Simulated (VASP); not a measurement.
Crystal: GaF.

```xyz
2
Lattice="2.8877 0.0000 0.0000 0.0000 2.8877 0.0000 0.0000 0.0000 3.9161" Properties=species:S:1:pos:R:3 pbc="T T T"
Ga    0.0000    0.0000    0.0000
F     1.4438    1.4438    1.9581
```

The cell was built by a generator and needn't be a form met in nature.

The cell isn't the ideal one: species swapped into the MgIn type (P4/mmm, No. 123).

- Program: VASP 6.6.1
- Task: relaxation of cell and atoms
- Functional: PBE
- Potentials or basis: VASP PAW PBE potentials, release 64 (Ga_d, F)
- Cutoff: 600 eV
- k mesh: 6 × 6 × 4
- Occupations: gaussian, width 0.1 eV
- Spin: no spin polarisation

At the start: pressure -4.6 GPa; volume 16.33 Å³/atom.

**Question.** Where does the relaxation end?

**Answer.** Over 9 steps the energy falls by 125.3 meV/atom and the volume is 15.96 Å³/atom (-2.2 %); space group Pm-3m (No. 221, to 0.05 Å).

Step by step:
```tsv
step	energy change (eV)	largest force (eV/Å)	pressure (GPa)	volume (Å³)
1	0.0000	0.0000	-4.58	32.65
2	-0.1411	0.0000	-0.46	30.45
3	-0.1681	0.0000	1.73	29.42
4	-0.1710	0.0000	3.07	28.92
5	-0.2059	0.0000	1.89	29.84
6	-0.2461	0.0000	-1.05	32.56
7	-0.2461	0.0000	-0.93	32.44
8	-0.2504	0.0000	-0.34	32.04
9	-0.2506	0.0000	-0.19	31.92
```

Final structure:
```
CELL_PARAMETERS angstrom
3.15634 0.00000 0.00000
0.00000 3.15634 0.00000
0.00000 0.00000 3.20428
ATOMIC_POSITIONS crystal
Ga 0.00000 0.00000 0.00000
F 0.50000 0.50000 0.50000
```

Timing: the PBE cell relaxation behind this (2 atoms in its input) took 81 s of wall time on one MPI rank of Intel Xeon Platinum 8259CL (Skylake/Cascade Lake). The command was `mpirun -np 1 vasp_std > vasp.out`. The host was shared, so the time is rough.
